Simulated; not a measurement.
# LDA volumes against measured ones

Plane waves and PAW to 420 eV, scalar-relativistic (no spin–orbit coupling). k-meshes: Th2SbN2 8×8×8, ThB6 6×6×6, ThIr5 6×6×8, ThSb 6×6×6. Gaussian smearing of 0.05 eV, spin: none. Each cell was relaxed to zero pressure and fitted.

```tsv
compound	space group	measured volume (Å³/atom)
Th2SbN2	I4/mmm	22.25
ThB6	Pm-3m	9.80
ThIr5	P6/mmm	17.51
ThSb	Fm-3m	31.52
```

Problem. How far off is LDA?

Solution. 
```tsv
compound	computed V0 (Å³/atom)	error (%)	B0 (GPa)
Th2SbN2	21.49	-3.4	79
ThB6	9.53	-2.7	214
ThIr5	17.05	-2.6	284
ThSb	30.65	-2.8	91
```

Over these 4 crystals the mean error is -2.9 % and the mean absolute one 2.9 %. The measured cells are mostly at room temperature, the calculation at zero kelvin without zero-point motion; part of the error can come from the PAW datasets, made for PBE, and from the spin–orbit coupling left out. Runs with a U, poor fits and states in doubt are left out.

Caveats: the cell was built from a structure type's sites at the measured volume.

LDA makes all four cells too small, the usual overbinding. The local functional underestimates the energy gained from density inhomogeneity, which favours the smoother density of a compressed crystal. Thorium's 5f states are largely empty and take part in bonding only through hybridisation, so the contraction probably reflects this general bias rather than a failure to localise f electrons.

The error shrinks as stiffness rises across the four, but only weakly: ThSb, at 91 GPa, is off by just slightly more than ThB6 and ThIr5, whose rigid boron network and iridium d bonding make them far harder to compress. Th2SbN2 stands apart with both the largest error and the lowest modulus. That softness is surprising beside ThSb, given the strong Th–N bonds and the smaller volume per atom. Compressible Th–Sb contacts between the nitride layers may be responsible, but so may the treatment of cell shape and internal coordinates in the fit. Agreement in volume to a few per cent doesn't validate the bulk moduli, which LDA tends to overestimate at its contracted equilibrium.

Wall time of the runs, where recorded: LDA single point (6 runs, 2 atoms), 0.49 to 0.54 s each on 4 threads; LDA relaxation (6 runs, 7 atoms), 0.98 to 1.2 s each on 8 threads; LDA fixed-volume relaxation (12 runs, 5 to 6 atoms), 5.4 to 20 s each on 8 threads. They ran on Arm Neoverse N1 or Arm Neoverse V2. Launch command of the longest: `dft run input.yaml --threads 8 --pin off --max-ram 12288MiB --backend cpu --events-out ev --progress --plain --runs-dir out`. The times give a sense of scale, and aren't a controlled comparison. The hosts were shared with other jobs. The program was a development build.
